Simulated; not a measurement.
A crystal relaxed with r2SCAN in a plane-wave code has space group R-3m:H (No. 166) and a = 4.583 Å, c = 22.536 Å.

```
atom  site       x       y       z
  Se    3a  0.0000  0.0000  0.0000
  Xx    3b  0.6667  0.3333  0.8333
  Sr    6c  0.3333  0.6667  0.9217
```

The r2SCAN gap is indirect, 2.21 eV (Γ to F), below the direct gap of 2.84 eV at F. The HSE06 gap is indirect, 2.56 eV (Γ to F), below the direct gap of 3.25 eV at F. Meshes: r2SCAN 6×6×6, HSE06 4×4×4.

Q: Which element is Xx?
A. Te
B. S
C. O

A: A. Xx is Te: Sr₂TeSe as one 4-atom ordering (R-3m) on the rocksalt lattice. Around Se lie 6 Sr at 3.18 Å; around Te lie 6 Sr at 3.31 Å; around Sr lie 3 Se at 3.18 Å and 3 Te at 3.31 Å.

Simulation only: spin-unpolarised, and no claim that this is the phase found in nature.

Spin-orbit coupling is left out, which matters wherever the heavy atoms make up the band edges.

Timing: 6 timed runs behind this (inputs of 4 atoms) took 10 s to 4.3 min of wall time each (median 40 s), on 2 threads (processor not recorded). For example: r2SCAN single point, 14 s; HSE06 single point, 4.3 min. Each time covers all that its run computed. The program was a development build.
